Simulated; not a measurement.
# GeF₂: relaxation of cell and atoms

These are results of DFT, PBE, PAW with the program's default frozen-core files, scalar-relativistic, not measurements.

Command: `dft run input.yaml --threads 1 --pin off --max-ram 3072MiB --backend cpu --events-out ev --progress --plain --runs-dir out` The run took about 250 s on 1 thread of a shared machine.

```yaml
crystal:
  lattice:
    - [2.8878374627, 0.0, 0.0]
    - [-1.4439187314, 2.5009406047, 0.0]
    - [0.0, 0.0, 4.6205399404]
  atoms:
    - { symbol: Ge, position: [0.0, 0.0, 0.0] }
    - { symbol: F, position: [0.3333333333, 0.6666666667, 0.25] }
    - { symbol: F, position: [0.6666666667, 0.3333333333, 0.75] }
kpoints:
  mp_grid: { grid: [16, 16, 9] }
scf:
  occupations: { method: fermi_dirac, width: 0.05 }
hamiltonian:
  xc: pbe
  pseudopotentials: { kind: paw }
output:
  forces: true
  stress: true
relax:
  f_tol: 0.005
  max_steps: 80
  cell: {}
```

The cell is built from the CdI2 type as a first guess.

The cutoff is 420 eV; energies and pressures of the walk include the program's estimate of the Pulay term.

Each frame lists the cell vectors (Å), then Cartesian positions (Å) and forces (eV/Å). Free energies count from the first step, -5909.1941 eV.

The walk took 33 evaluations in all; steps that aren't listed are left out.

Step 1: E = 0.0 meV, P = 61.80 GPa

```
cell 2.8878 0.0000 0.0000 -1.4439 2.5009 0.0000 0.0000 0.0000 4.6205
Ge    0.0000    0.0000    0.0000     0.000   0.000   0.000
F     0.0000    1.6673    1.1551     0.000   0.000   3.856
F     1.4439    0.8336    3.4654     0.000   0.000  -3.856
```

Step 2: E = -1367.0 meV, P = 26.87 GPa

```
cell 3.0284 0.0000 0.0000 -1.5142 2.6227 0.0000 0.0000 0.0000 4.7118
Ge    0.0000    0.0000    0.0000     0.000   0.000   0.000
F     0.0000    1.7485    1.2242     0.000   0.000   1.355
F     1.5142    0.8742    3.4876     0.000   0.000  -1.355
```

Step 3: E = -1833.9 meV, P = 8.60 GPa

```
cell 3.1691 0.0000 0.0000 -1.5845 2.7445 0.0000 0.0000 0.0000 4.7620
Ge    0.0000    0.0000    0.0000     0.000   0.000   0.000
F     0.0000    1.8297    1.2262     0.000   0.000   0.325
F     1.5845    0.9148    3.5358     0.000   0.000  -0.325
```

Step 4: E = -1935.7 meV, P = -1.60 GPa

```
cell 3.3059 0.0000 0.0000 -1.6530 2.8630 0.0000 0.0000 0.0000 4.5668
Ge    0.0000    0.0000    0.0000     0.000   0.000   0.000
F     0.0000    1.9087    1.1760     0.000   0.000  -0.081
F     1.6530    0.9543    3.3909     0.000   0.000   0.081
```

Step 5: E = -1939.3 meV, P = -0.09 GPa

```
cell 3.2946 0.0000 0.0000 -1.6473 2.8532 0.0000 0.0000 0.0000 4.5387
Ge    0.0000    0.0000    0.0000     0.000   0.000   0.000
F     0.0000    1.9022    1.1771     0.000   0.000  -0.052
F     1.6473    0.9511    3.3616     0.000   0.000   0.052
```

Step 6: E = -1939.6 meV, P = 0.03 GPa

```
cell 3.2977 0.0000 0.0000 -1.6489 2.8559 0.0000 0.0000 0.0000 4.5340
Ge    0.0000    0.0000    0.0000     0.000   0.000   0.000
F     0.0000    1.9040    1.1694     0.000   0.000  -0.010
F     1.6489    0.9520    3.3646     0.000   0.000   0.010
```

Step 7: E = -1939.6 meV, P = 0.00 GPa

```
cell 3.2991 0.0000 0.0000 -1.6495 2.8571 0.0000 0.0000 0.0000 4.5334
Ge    0.0000    0.0000    0.0000     0.000   0.000   0.000
F     0.0000    1.9047    1.1673     0.000   0.000   0.000
F     1.6495    0.9524    3.3661     0.000   0.000   0.000
```

Step 8: E = -2233.2 meV, P = 8.87 GPa (the cell of the step before, solved again on a basis chosen afresh, hence the jump)

```
cell 3.2991 0.0000 0.0000 -1.6495 2.8571 0.0000 0.0000 0.0000 4.5334
Ge    0.0000    0.0000    0.0000     0.000   0.000   0.000
F     0.0000    1.9047    1.1673     0.000   0.000  -0.002
F     1.6495    0.9524    3.3661     0.000   0.000   0.002
```

Step 9: E = -2389.2 meV, P = 4.96 GPa

```
cell 3.4155 0.0000 0.0000 -1.7077 2.9579 0.0000 0.0000 0.0000 4.4962
Ge    0.0000    0.0000    0.0000     0.000   0.000   0.000
F     0.0000    1.9719    1.0918     0.000   0.000  -0.015
F     1.7077    0.9860    3.4044     0.000   0.000   0.015
```

Step 10: E = -2435.8 meV, P = -0.45 GPa

```
cell 3.5561 0.0000 0.0000 -1.7781 3.0797 0.0000 0.0000 0.0000 4.5097
Ge    0.0000    0.0000    0.0000     0.000   0.000   0.000
F     0.0000    2.0531    1.0014     0.000   0.000  -0.029
F     1.7781    1.0266    3.5083     0.000   0.000   0.029
```

Step 11: E = -2437.2 meV, P = 0.05 GPa

```
cell 3.5400 0.0000 0.0000 -1.7700 3.0658 0.0000 0.0000 0.0000 4.5604
Ge    0.0000    0.0000    0.0000     0.000   0.000   0.000
F     0.0000    2.0438    1.0098     0.000   0.000  -0.011
F     1.7700    1.0219    3.5506     0.000   0.000   0.011
```

Step 12: E = -2434.7 meV, P = -0.06 GPa

```
cell 3.5386 0.0000 0.0000 -1.7693 3.0646 0.0000 0.0000 0.0000 4.6004
Ge    0.0000    0.0000    0.0000     0.000   0.000   0.000
F     0.0000    2.0430    1.0102     0.000   0.000  -0.003
F     1.7693    1.0215    3.5903     0.000   0.000   0.003
```

Step 13: E = -2435.1 meV, P = 0.00 GPa

```
cell 3.5381 0.0000 0.0000 -1.7690 3.0640 0.0000 0.0000 0.0000 4.5969
Ge    0.0000    0.0000    0.0000     0.000   0.000   0.000
F     0.0000    2.0427    1.0099     0.000   0.000   0.000
F     1.7690    1.0213    3.5870     0.000   0.000   0.000
```

Step 14: E = -2505.2 meV, P = 1.61 GPa (the cell of the step before, solved again on a basis chosen afresh, hence the jump)

Step 15:

```
cell 3.5730 0.0000 0.0000 -1.7865 3.0943 0.0000 0.0000 0.0000 4.6264
Ge    0.0000    0.0000    0.0000
F     0.0000    2.0629    0.9893
F     1.7865    1.0314    3.6370
```

Step 16: E = -2507.5 meV, P = 0.04 GPa

```
cell 3.5956 0.0000 0.0000 -1.7978 3.1139 0.0000 0.0000 0.0000 4.7019
Ge    0.0000    0.0000    0.0000     0.000   0.000   0.000
F     0.0000    2.0759    0.9724     0.000   0.000  -0.001
F     1.7978    1.0380    3.7295     0.000   0.000   0.001
```

Step 17: E = -2505.0 meV, P = 0.03 GPa

```
cell 3.5933 0.0000 0.0000 -1.7967 3.1119 0.0000 0.0000 0.0000 4.7539
Ge    0.0000    0.0000    0.0000     0.000   0.000   0.000
F     0.0000    2.0746    0.9739     0.000   0.000   0.002
F     1.7967    1.0373    3.7801     0.000   0.000  -0.002
```

Step 18: E = -2505.5 meV, P = 0.00 GPa

```
cell 3.5946 0.0000 0.0000 -1.7973 3.1130 0.0000 0.0000 0.0000 4.7429
Ge    0.0000    0.0000    0.0000     0.000   0.000   0.000
F     0.0000    2.0754    0.9733     0.000   0.000   0.000
F     1.7973    1.0377    3.7696     0.000   0.000   0.000
```

Step 19: E = -2520.5 meV, P = 0.14 GPa (the cell of the step before, solved again on a basis chosen afresh, hence the jump)

Step 20: E = -2519.0 meV, P = 0.04 GPa

```
cell 3.5952 0.0000 0.0000 -1.7976 3.1136 0.0000 0.0000 0.0000 4.8084
Ge    0.0000    0.0000    0.0000     0.000   0.000   0.000
F     0.0000    2.0757    0.9740     0.000   0.000  -0.002
F     1.7976    1.0379    3.8344     0.000   0.000   0.002
```

Step 21: E = -2517.8 meV, P = 0.02 GPa

```
cell 3.5951 0.0000 0.0000 -1.7975 3.1134 0.0000 0.0000 0.0000 4.8432
Ge    0.0000    0.0000    0.0000     0.000   0.000   0.000
F     0.0000    2.0756    0.9738     0.000   0.000   0.001
F     1.7975    1.0378    3.8693     0.000   0.000  -0.001
```

Step 22: E = -2522.2 meV, P = 0.07 GPa (the cell of the step before, solved again on a basis chosen afresh, hence the jump)

Step 23: E = -2520.7 meV, P = 0.01 GPa

```
cell 3.5943 0.0000 0.0000 -1.7972 3.1128 0.0000 0.0000 0.0000 4.9035
Ge    0.0000    0.0000    0.0000     0.000   0.000   0.000
F     0.0000    2.0752    0.9752     0.000   0.000  -0.001
F     1.7972    1.0376    3.9282     0.000   0.000   0.001
```

Step 24: E = -2520.0 meV, P = 0.00 GPa

```
cell 3.5944 0.0000 0.0000 -1.7972 3.1129 0.0000 0.0000 0.0000 4.9225
Ge    0.0000    0.0000    0.0000     0.000   0.000   0.000
F     0.0000    2.0752    0.9749     0.000   0.000   0.000
F     1.7972    1.0376    3.9476     0.000   0.000   0.000
```

Step 25: E = -2523.1 meV, P = 0.04 GPa (the cell of the step before, solved again on a basis chosen afresh, hence the jump)

Step 26: E = -2522.0 meV, P = 0.01 GPa

```
cell 3.5938 0.0000 0.0000 -1.7969 3.1123 0.0000 0.0000 0.0000 4.9615
Ge    0.0000    0.0000    0.0000     0.000   0.000   0.000
F     0.0000    2.0749    0.9758     0.000   0.000  -0.001
F     1.7969    1.0374    3.9857     0.000   0.000   0.001
```

Step 27: E = -2521.3 meV, P = 0.00 GPa

```
cell 3.5938 0.0000 0.0000 -1.7969 3.1123 0.0000 0.0000 0.0000 4.9828
Ge    0.0000    0.0000    0.0000     0.000   0.000   0.000
F     0.0000    2.0749    0.9757     0.000   0.000   0.000
F     1.7969    1.0374    4.0071     0.000   0.000   0.000
```

Step 28: E = -2523.5 meV, P = 0.02 GPa (the cell of the step before, solved again on a basis chosen afresh, hence the jump)

Step 29: E = -2522.7 meV, P = 0.01 GPa

```
cell 3.5933 0.0000 0.0000 -1.7966 3.1119 0.0000 0.0000 0.0000 5.0122
Ge    0.0000    0.0000    0.0000     0.000   0.000   0.000
F     0.0000    2.0746    0.9763     0.000   0.000  -0.001
F     1.7966    1.0373    4.0359     0.000   0.000   0.001
```

Step 30: E = -2522.2 meV, P = 0.00 GPa

```
cell 3.5933 0.0000 0.0000 -1.7967 3.1119 0.0000 0.0000 0.0000 5.0279
Ge    0.0000    0.0000    0.0000     0.000   0.000   0.000
F     0.0000    2.0746    0.9762     0.000   0.000   0.000
F     1.7967    1.0373    4.0517     0.000   0.000   0.000
```

Step 31: E = -2523.8 meV, P = 0.02 GPa (the cell of the step before, solved again on a basis chosen afresh, hence the jump)

Question: Give the energy and forces of step 15.

Answer: E = -2510.7 meV, P = 0.60 GPa
```
Ge    0.0000    0.0000    0.0000     0.000   0.000   0.000
F     0.0000    2.0629    0.9893     0.000   0.000  -0.014
F     1.7865    1.0314    3.6370     0.000   0.000   0.014
```

Question: How does the relaxation end?

Answer: It converges, with a = 3.593 Å, b = 3.593 Å, c = 5.052 Å, α = 90.00°, β = 90.00°, γ = 120.00° (conventional cell, space group P-3m1). The last solve (on a basis chosen afresh for the final cell, so its energy is not quite comparable) gives E = -2523.9 meV, P = 0.01 GPa:
```
cell 3.5930 0.0000 0.0000 -1.7965 3.1116 0.0000 0.0000 0.0000 5.0516
Ge    0.0000    0.0000    0.0000     0.000   0.000   0.000
F     0.0000    2.0744    0.9767     0.000   0.000   0.000
F     1.7965    1.0372    4.0749     0.000   0.000   0.000
```
